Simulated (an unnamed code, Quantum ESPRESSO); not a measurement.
# Mode couplings of SrCa in the L10 ordering in a second program, part 2 of 5

Each step names its level of theory.

So far. Step 2 (Relaxing tightly for phonons): The largest force is now zero by symmetry and the largest stress component 0.0060 GPa. Step 3 (Second program, ground state): With these potentials, mesh and smearing the cell is at 0.043 GPa. The relaxed cell has a = 4.132, c = 5.657 Å (conventional setting).

The structure was built from a prototype and need not be the compound's stable phase.

### 4. Second program, linear response: Gaussian smearing of 0.2 eV

Level of this step: DFT PBE, scalar-relativistic, plane waves, GBRV ultrasoft pseudopotentials (Quantum ESPRESSO).

ph.x gives each mode's frequency and linewidth; λ of a mode follows from Gaussian double-delta sums over the k mesh, here at four widths.

ph.in reads:

```
phonons and couplings
&inputph
   prefix = 'x'
   outdir = './tmp'
   tr2_ph = 1.0d-15
   fildyn = 'x.dyn'
   fildvscf = 'dvscf'
   ldisp = .true.
   nq1 = 2
   nq2 = 2
   nq3 = 2
   electron_phonon = 'simple'
   el_ph_ngauss = 0
   el_ph_sigma = 0.00734986
   el_ph_nsigma = 4
   alpha_mix(1) = 0.5
   amass(1) = 40.078
   amass(2) = 87.62
/
```

The run is started by

```console
OMP_NUM_THREADS=1 mpirun -n 4 ph.x -nk 4 -in ph.in > ph.x.log
```

Log:

```text
[banner, memory and clock lines left out]
Program PHONON v.7.5

     ./tmp/x.save/

     IMPORTANT: XC functional enforced from input :
     Exchange-correlation= PBE
                           (   1   4   3   4   0   0   0)
     Any further DFT definition will be discarded
     Please, verify this is what you really want

     G-vector sticks info

     negative rho (up, down):  6.590E-02 0.000E+00
     Reading collected, re-writing distributed wavefunctions in ./tmp/

     Dynamical matrices for ( 2, 2, 2)  uniform grid of q-points
     (   6 q-points):
       N         xq(1)         xq(2)         xq(3)
       1   0.000000000   0.000000000   0.000000000
       2   0.000000000   0.000000000  -0.365262275
       3   0.000000000  -0.500000000   0.000000000
       4   0.000000000  -0.500000000  -0.365262275
       5  -0.500000000  -0.500000000   0.000000000
       6  -0.500000000  -0.500000000  -0.365262275

     Number and degeneracy of irreps per q-point
       N         xq(1)         xq(2)         xq(3)   N irreps
       1   0.000000000   0.000000000   0.000000000       4
        1   1   2   2
       2   0.000000000   0.000000000  -0.365262275       4
        1   2   1   2
       3   0.000000000  -0.500000000   0.000000000       6
     No degeneracy
       4   0.000000000  -0.500000000  -0.365262275       6
     No degeneracy
       5  -0.500000000  -0.500000000   0.000000000       4
        1   1   2   2
       6  -0.500000000  -0.500000000  -0.365262275       4
        1   2   1   2

     Saving dvscf to file. Distribute only q points, not irreducible representations.

     Calculation of q =    0.0000000   0.0000000   0.0000000

     phonons and couplings

     bravais-lattice index     =            6
     lattice parameter (alat)  =       7.8091  a.u.
     unit-cell volume          =     651.8853 (a.u.)^3
     number of atoms/cell      =            2
     number of atomic types    =            2
     kinetic-energy cut-off    =      45.0000  Ry
     charge density cut-off    =     360.0000  Ry
     convergence threshold     =      1.0E-15
     beta                      =       0.5000
     number of iterations used =            4
     Exchange-correlation= PBE
                           (   1   4   3   4   0   0   0)

     celldm(1)=    7.80912  celldm(2)=    0.00000  celldm(3)=    1.36888
     celldm(4)=    0.00000  celldm(5)=    0.00000  celldm(6)=    0.00000

     crystal axes: (cart. coord. in units of alat)
               a(1) = (  1.0000  0.0000  0.0000 )
               a(2) = (  0.0000  1.0000  0.0000 )
               a(3) = (  0.0000  0.0000  1.3689 )

     reciprocal axes: (cart. coord. in units 2 pi/alat)
               b(1) = (  1.0000  0.0000  0.0000 )
               b(2) = (  0.0000  1.0000  0.0000 )
               b(3) = (  0.0000  0.0000  0.7305 )

     Atoms inside the unit cell:

     Cartesian axes

     site n.  atom      mass           positions (alat units)
        1  Ca     40.0780   tau(    1) = (    0.00000    0.00000    0.00000  )
        2  Sr     87.6200   tau(    2) = (    0.50000    0.50000    0.68444  )

     Computing dynamical matrix for
                    q = (   0.0000000   0.0000000   0.0000000 )

     17 Sym.Ops. (with q -> -q+G )

     G cutoff =  556.0922  (  75181 G-vectors)     FFT grid: ( 48, 48, 72)
     G cutoff =  278.0461  (  26617 G-vectors)  smooth grid: ( 36, 36, 45)

     number of k points=    30  Gaussian smearing, width (Ry)=  0.0147

     PseudoPot. # 1 for Ca read from file:
     ./pseudo/Ca.upf
     Pseudo is Ultrasoft + core correction, Zval = 10.0
     Using radial grid of  845 points,  6 beta functions with:
                l(1) =   0
                l(2) =   0
                l(3) =   1
                l(4) =   1
                l(5) =   2
                l(6) =   2
     Q(r) pseudized with  8 coefficients,  rinner =    1.500   1.500   1.500
                                                       1.500   1.500

     PseudoPot. # 2 for Sr read from file:
     ./pseudo/Sr.upf
     Pseudo is Ultrasoft + core correction, Zval = 10.0
     Using radial grid of  883 points,  6 beta functions with:
                l(1) =   0
                l(2) =   0
                l(3) =   1
                l(4) =   1
                l(5) =   2
                l(6) =   2
     Q(r) pseudized with  6 coefficients,  rinner =    1.400   1.400   1.400
                                                       1.400   1.400

     Mode symmetry, D_4h(4/mmm) point group:

     Atomic displacements:
     There are    4 irreducible representations

     Representation     1      1 modes -  To be done

     Representation     2      1 modes -  To be done

     Representation     3      2 modes -  To be done

     Representation     4      2 modes -  To be done

     Alpha used in Ewald sum =   2.8000

     negative rho (up, down):  6.590E-02 0.000E+00

     Representation #   1 mode #   1

     Self-consistent Calculation

     Pert. #  1: Fermi energy shift (Ry) =     0.0000E+00     0.0000E+00

      thresh= 1.000E-02 alpha_mix =  0.500 |ddv_scf|^2 =  1.056E-05

     Pert. #  1: Fermi energy shift (Ry) =     0.0000E+00     0.0000E+00

      thresh= 3.249E-04 alpha_mix =  0.500 |ddv_scf|^2 =  4.485E-06

     Pert. #  1: Fermi energy shift (Ry) =     0.0000E+00     0.0000E+00

      thresh= 2.118E-04 alpha_mix =  0.500 |ddv_scf|^2 =  4.487E-09

     Pert. #  1: Fermi energy shift (Ry) =     0.0000E+00     0.0000E+00

      thresh= 6.699E-06 alpha_mix =  0.500 |ddv_scf|^2 =  6.038E-10

     Pert. #  1: Fermi energy shift (Ry) =     0.0000E+00     0.0000E+00

      thresh= 2.457E-06 alpha_mix =  0.500 |ddv_scf|^2 =  9.874E-12

     Pert. #  1: Fermi energy shift (Ry) =     0.0000E+00     0.0000E+00

      thresh= 3.142E-07 alpha_mix =  0.500 |ddv_scf|^2 =  5.248E-13

     Pert. #  1: Fermi energy shift (Ry) =     0.0000E+00     0.0000E+00

      thresh= 7.244E-08 alpha_mix =  0.500 |ddv_scf|^2 =  6.073E-14

     Pert. #  1: Fermi energy shift (Ry) =     0.0000E+00     0.0000E+00

      thresh= 2.464E-08 alpha_mix =  0.500 |ddv_scf|^2 =  8.821E-16

     End of self-consistent calculation

     Convergence has been achieved

     Representation #   2 mode #   2

     Self-consistent Calculation

     Pert. #  1: Fermi energy shift (Ry) =     0.0000E+00     0.0000E+00

      thresh= 1.000E-02 alpha_mix =  0.500 |ddv_scf|^2 =  7.350E-06

     Pert. #  1: Fermi energy shift (Ry) =     0.0000E+00     0.0000E+00

      thresh= 2.711E-04 alpha_mix =  0.500 |ddv_scf|^2 =  2.848E-06

     Pert. #  1: Fermi energy shift (Ry) =     0.0000E+00     0.0000E+00

      thresh= 1.688E-04 alpha_mix =  0.500 |ddv_scf|^2 =  7.656E-09

[...]
k = 0.3333-0.5000-0.3653 (  3308 PWs)   bands (ev):

[...]
k =-0.1667-1.0000-0.7305 (  3339 PWs)   bands (ev):

[...]
8.6532   9.1182   9.4460   9.7549

          k =-0.5000-0.5000 0.0000 (  3320 PWs)   bands (ev):

[...]
9.7247   9.7366   9.7366  10.7791

          k =-1.0000-1.0000-0.3653 (  3358 PWs)   bands (ev):

[...]
8.2970   8.2970   8.3895   9.8088

          k =-0.5000-0.5000 0.1826 (  3332 PWs)   bands (ev):

   -37.1704 -31.2225 -18.1636 -18.1636 -18.1503 -13.2955 -13.2955 -13.2054
     4.6285   5.0240   5.5491   5.5491   5.9930   5.9930   8.1135   8.8647
     8.9428   9.4171   9.9644   9.9644

          k =-1.0000-1.0000-0.1826 (  3327 PWs)   bands (ev):

   -37.1744 -31.2371 -18.1583 -18.1279 -18.1279 -13.2364 -13.1668 -13.1668
     1.6558   3.9362   5.7361   6.5580   7.1117   7.4614   7.4614   8.3330
     8.3594   8.9171   8.9171   9.9018

          k =-0.5000-0.5000-0.3653 (  3312 PWs)   bands (ev):

   -37.1704 -31.2225 -18.1634 -18.1634 -18.1507 -13.2958 -13.2958 -13.2076
     5.0324   5.4797   5.4957   5.4957   5.9646   5.9646   7.1823   8.0420
     8.8661   9.3531  10.2094  10.2094

          k =-1.0000-1.0000-0.7305 (  3323 PWs)   bands (ev):

   -37.1745 -31.2371 -18.1582 -18.1280 -18.1280 -13.2326 -13.1667 -13.1667
     1.2969   4.6247   5.5230   6.3331   7.3375   7.3375   7.5373   8.2821
     8.6628   9.9011   9.9011   9.9900

     the Fermi energy is     5.0916 ev

     Writing config to output data dir ./tmp/_ph0/x.q_6/x.save/ :
     XML data file

     phonons and couplings

     bravais-lattice index     =            6
     lattice parameter (alat)  =       7.8091  a.u.
     unit-cell volume          =     651.8853 (a.u.)^3
     number of atoms/cell      =            2
     number of atomic types    =            2
     kinetic-energy cut-off    =      45.0000  Ry
     charge density cut-off    =     360.0000  Ry
     convergence threshold     =      1.0E-15
     beta                      =       0.5000
     number of iterations used =            4
     Exchange-correlation= PBE
                           (   1   4   3   4   0   0   0)

     celldm(1)=    7.80912  celldm(2)=    0.00000  celldm(3)=    1.36888
     celldm(4)=    0.00000  celldm(5)=    0.00000  celldm(6)=    0.00000

     crystal axes: (cart. coord. in units of alat)
               a(1) = (  1.0000  0.0000  0.0000 )
               a(2) = (  0.0000  1.0000  0.0000 )
               a(3) = (  0.0000  0.0000  1.3689 )

     reciprocal axes: (cart. coord. in units 2 pi/alat)
               b(1) = (  1.0000  0.0000  0.0000 )
               b(2) = (  0.0000  1.0000  0.0000 )
               b(3) = (  0.0000  0.0000  0.7305 )

     Atoms inside the unit cell:

     Cartesian axes

     site n.  atom      mass           positions (alat units)
        1  Ca     40.0780   tau(    1) = (    0.00000    0.00000    0.00000  )
        2  Sr     87.6200   tau(    2) = (    0.50000    0.50000    0.68444  )

     Computing dynamical matrix for
                    q = (  -0.5000000  -0.5000000  -0.3652623 )

     17 Sym.Ops. (with q -> -q+G )

     G cutoff =  556.0922  (  75181 G-vectors)     FFT grid: ( 48, 48, 72)
     G cutoff =  278.0461  (  26617 G-vectors)  smooth grid: ( 36, 36, 45)

     number of k points=    60  Gaussian smearing, width (Ry)=  0.0147

     PseudoPot. # 1 for Ca read from file:
     ./pseudo/Ca.upf
     Pseudo is Ultrasoft + core correction, Zval = 10.0
     Using radial grid of  845 points,  6 beta functions with:
[...]
l(5) =   2
                l(6) =   2
     Q(r) pseudized with  8 coefficients,  rinner =    1.500   1.500   1.500
                                                       1.500   1.500

     PseudoPot. # 2 for Sr read from file:
     ./pseudo/Sr.upf
     Pseudo is Ultrasoft + core correction, Zval = 10.0
     Using radial grid of  883 points,  6 beta functions with:
                l(1) =   0
                l(2) =   0
                l(3) =   1
                l(4) =   1
                l(5) =   2
                l(6) =   2
     Q(r) pseudized with  6 coefficients,  rinner =    1.400   1.400   1.400
                                                       1.400   1.400

     Mode symmetry, D_4h(4/mmm) point group:

     Atomic displacements:
     There are    4 irreducible representations

     Representation     1      1 modes -  To be done

     Representation     2      2 modes -  To be done

     Representation     3      1 modes -  To be done

     Representation     4      2 modes -  To be done

     Alpha used in Ewald sum =   2.8000

     negative rho (up, down):  6.590E-02 0.000E+00

     Representation #   1 mode #   1

     Self-consistent Calculation

[...]
End of self-consistent calculation

     Convergence has been achieved

     Representation #   2 modes #   2   3

     Self-consistent Calculation

[...]
End of self-consistent calculation

     Convergence has been achieved

     Representation #   3 mode #   4

     Self-consistent Calculation

[...]
End of self-consistent calculation

     Convergence has been achieved

     Representation #   4 modes #   5   6

     Self-consistent Calculation

      thresh= 1.000E-02 alpha_mix =  0.500 |ddv_scf|^2 =  2.406E-06

      thresh= 1.551E-04 alpha_mix =  0.500 |ddv_scf|^2 =  5.522E-07

      thresh= 7.431E-05 alpha_mix =  0.500 |ddv_scf|^2 =  1.308E-09

      thresh= 3.617E-06 alpha_mix =  0.500 |ddv_scf|^2 =  7.910E-11

      thresh= 8.894E-07 alpha_mix =  0.500 |ddv_scf|^2 =  6.623E-13

      thresh= 8.138E-08 alpha_mix =  0.500 |ddv_scf|^2 =  6.909E-14

      thresh= 2.629E-08 alpha_mix =  0.500 |ddv_scf|^2 =  1.239E-15

      thresh= 3.520E-09 alpha_mix =  0.500 |ddv_scf|^2 =  2.970E-17

     End of self-consistent calculation

     Convergence has been achieved

     Number of q in the star =    1
     List of q in the star:
          1  -0.500000000  -0.500000000  -0.365262275

     Diagonalizing the dynamical matrix

     q = (   -0.500000000  -0.500000000  -0.365262275 )

 **************************************************************************
     freq (    1) =       2.025745 [THz] =      67.571580 [cm-1]
     freq (    2) =       3.063422 [THz] =     102.184760 [cm-1]
     freq (    3) =       3.063422 [THz] =     102.184760 [cm-1]
     freq (    4) =       3.203525 [THz] =     106.858078 [cm-1]
     freq (    5) =       3.591227 [THz] =     119.790449 [cm-1]
     freq (    6) =       3.591227 [THz] =     119.790449 [cm-1]
 **************************************************************************

     Mode symmetry, D_4h(4/mmm) point group:

     freq (   1-   1) =         67.6  [cm-1]   --> B_2g X_3  M_3
     freq (   2-   3) =        102.2  [cm-1]   --> E_g  X_5  M_5
     freq (   4-   4) =        106.9  [cm-1]   --> A_2u X_4' M_4'
     freq (   5-   6) =        119.8  [cm-1]   --> E_u  X_5' M_5'

     Gaussian Broadening:   0.007 Ry, ngauss=   0
     DOS = 22.733264 states/spin/Ry/Unit Cell at Ef=  5.092440 eV
     double delta at Ef =122.757675
[...]
Gaussian Broadening:   0.015 Ry, ngauss=   0
     DOS = 19.050640 states/spin/Ry/Unit Cell at Ef=  5.091639 eV
     double delta at Ef =541.601265
[...]
Gaussian Broadening:   0.022 Ry, ngauss=   0
     DOS = 17.767155 states/spin/Ry/Unit Cell at Ef=  5.089831 eV
     double delta at Ef =628.238583
[...]
lambda(    5)=  0.0212   gamma=    4.63 GHz
     lambda(    6)=  0.0212   gamma=    4.63 GHz

     Gaussian Broadening:   0.029 Ry, ngauss=   0
     DOS = 17.562048 states/spin/Ry/Unit Cell at Ef=  5.078784 eV
     double delta at Ef =614.387276
     lambda(    1)=  0.0177   gamma=    1.22 GHz
     lambda(    2)=  0.0048   gamma=    0.76 GHz
     lambda(    3)=  0.0048   gamma=    0.76 GHz
     lambda(    4)=  0.0274   gamma=    4.72 GHz
     lambda(    5)=  0.0207   gamma=    4.47 GHz
     lambda(    6)=  0.0207   gamma=    4.47 GHz
```

Numbers from this step:

```
highest frequency, solved or plainly interpolated : 136.8 cm⁻¹
omega log against width                           : 10.41, 10.33, 9.611, 9.091 meV, at widths 0.1 to 0.4 eV
```

As ph.x prints them, no sum rule imposed; at the zone centre the sum is no linewidth. Double-delta sums:

```tsv
q1	q2	q3	star	mode	omega (meV)	lambda_q, sigma 0.1 eV	lambda_q, sigma 0.2 eV	lambda_q, sigma 0.3 eV	lambda_q, sigma 0.4 eV	half width at sigma 0.2 (meV)
0	0	0	1	1	-0.4697	0	0	0	0	8.27e-5
0	0	0	1	2	-0.1477	0	0	0	0	3.31e-4
0	0	0	1	3	-0.1477	0	0	0	0	3.31e-4
0	0	0	1	4	13.37	1.00e-4	0.0012	0.0024	0.0031	9.93e-4
0	0	0	1	5	13.37	1.00e-4	0.0012	0.0024	0.0031	9.93e-4
0	0	0	1	6	16.96	0.0013	0.0104	0.0116	0.011	0.01315
0	0	0.5	1	1	7.375	0	0.004	0.0101	0.0171	9.51e-4
0	0	0.5	1	2	7.375	0	0.004	0.0101	0.0171	9.51e-4
0	0	0.5	1	3	8.536	0.0827	0.061	0.0526	0.0494	0.01956
0	0	0.5	1	4	11.1	0	8.00e-4	0.0028	0.0059	4.14e-4
0	0	0.5	1	5	11.1	0	8.00e-4	0.0028	0.0059	4.14e-4
0	0	0.5	1	6	12.77	0.0882	0.0537	0.0351	0.0284	0.03854
0	0.5	0	2	1	6.018	0.0521	0.0739	0.0684	0.0609	0.01179
0	0.5	0	2	2	9.627	2.00e-4	0.0018	0.0032	0.0059	7.03e-4
0	0.5	0	2	3	9.966	0.0114	0.0144	0.0142	0.0142	0.006286
0	0.5	0	2	4	11.63	0.0674	0.0504	0.0357	0.0292	0.02998
0	0.5	0	2	5	13.47	0.0625	0.0551	0.0441	0.0388	0.04396
0	0.5	0	2	6	14.54	9.00e-4	0.0034	0.005	0.0086	0.003184
0	0.5	0.5	2	1	4.721	0.0157	0.0175	0.0473	0.0793	0.001696
0	0.5	0.5	2	2	6.381	3.00e-4	0.0034	0.0156	0.0296	6.20e-4
0	0.5	0.5	2	3	8.127	0.0026	0.004	0.0099	0.0177	0.001158
0	0.5	0.5	2	4	10.25	0	0.002	0.0071	0.0114	9.10e-4
0	0.5	0.5	2	5	15.17	0.0074	0.0166	0.028	0.0352	0.01683
0	0.5	0.5	2	6	15.33	0.0157	0.0216	0.0206	0.0215	0.02229
0.5	0.5	0	1	1	9.634	1.00e-4	0.0052	0.0084	0.0105	0.002151
0.5	0.5	0	1	2	11.04	1.00e-4	0.0013	0.0037	0.0067	7.03e-4
0.5	0.5	0	1	3	11.04	1.00e-4	0.0013	0.0037	0.0067	7.03e-4
0.5	0.5	0	1	4	15.68	0	4.00e-4	9.00e-4	0.0014	4.55e-4
0.5	0.5	0	1	5	16.01	0.015	0.0269	0.0238	0.0208	0.03036
0.5	0.5	0	1	6	16.01	0.015	0.0269	0.0238	0.0208	0.03036
0.5	0.5	0.5	1	1	8.378	0.002	0.0106	0.0161	0.0177	0.003267
0.5	0.5	0.5	1	2	12.67	5.00e-4	0.0021	0.0032	0.0048	0.001447
0.5	0.5	0.5	1	3	12.67	5.00e-4	0.0021	0.0032	0.0048	0.001447
0.5	0.5	0.5	1	4	13.25	0.005	0.0311	0.0317	0.0274	0.02399
0.5	0.5	0.5	1	5	14.85	0.005	0.0187	0.0212	0.0207	0.01811
0.5	0.5	0.5	1	6	14.85	0.005	0.0187	0.0212	0.0207	0.01811
```

Mean over the q mesh without its centre; few wavevectors enter, so none of the widths can be taken as converged. The coupling constant λ, lambda by Gaussian width:

```tsv
Gaussian width (eV)	coupling constant λ, lambda
0.100	0.0988
0.200	0.114
0.300	0.125
0.400	0.142
```

λ runs from 0.0988 at 0.1 eV to 0.142 at 0.4 eV.

[end of part 2 of 5]

[Logs are printed without paths, hosts, clocks, repeated set-up lines and the standing remarks that a program may print on its own settings, such as how far it seeks lower states.]

[Hosts, paths, dates, database ids (printed as entryN), source tags and the programs' standing remarks are cut or masked in the printed files.]
